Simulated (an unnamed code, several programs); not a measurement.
Zincblende CsI, relaxed with r2SCAN in the unnamed code (plane waves, PAW): it is cubic, F-43m (No. 216); a = 8.742 Å in the conventional setting, 83.51 Å³ an atom. Cs has 4 I at 3.79 Å; I has 4 Cs at 3.79 Å. The cell was then scaled with its shape and fractional coordinates held. The structure was generated, not taken from experiment, and needn't be the ground state; spin polarisation is off.

```tsv
V (Å³/atom)	E (meV/atom)
78.501	5.16
83.512	0.00
86.018	1.70
88.523	5.64
```

Question: Pass a cubic E = c₀ + c₁u + c₂u² + c₃u³, with u = V − 84.138 Å³, through these points.

Answer: c₀ = 0.19, c₁ = +0.434, c₂ = 0.206, c₃ = -0.0049 (meV and Å³).

Question: Where is the minimum, and what bulk modulus follows?

Answer: dE/du = 0 at u = -1.016, so V₀ = 83.12 Å³. B = V₀ d²E/dV² = 83.12 × (2c₂ + 6c₃u) = 83.12 × 0.441 = 37 meV/Å³, and 1 meV/Å³ is 0.16022 GPa: 6 GPa. A third-order Birch-Murnaghan fit to all five points gives 83.11 Å³ and 6 GPa.

Question: Predict the energy and the pressure at the withheld volume, 81.007 Å³.

Answer: With u = -3.131: E ≈ 1.00 meV and P = −dE/dV ≈ +0.16 GPa. The run gives 0.98 meV and, from its stress, +0.16 GPa.

Cost: 5 of the runs behind this (r2SCAN single point; inputs of 2 atoms) needed 2.6 to 2.9 s of wall time each (median 2.8 s), on 2 threads of Arm Neoverse V2. Launch command: `dft run input.yaml --threads 2 --pin off --max-ram 2764MiB --backend cpu --events-out ev --progress --plain --runs-dir out`. The hosts were shared, and the unnamed code was a development build.
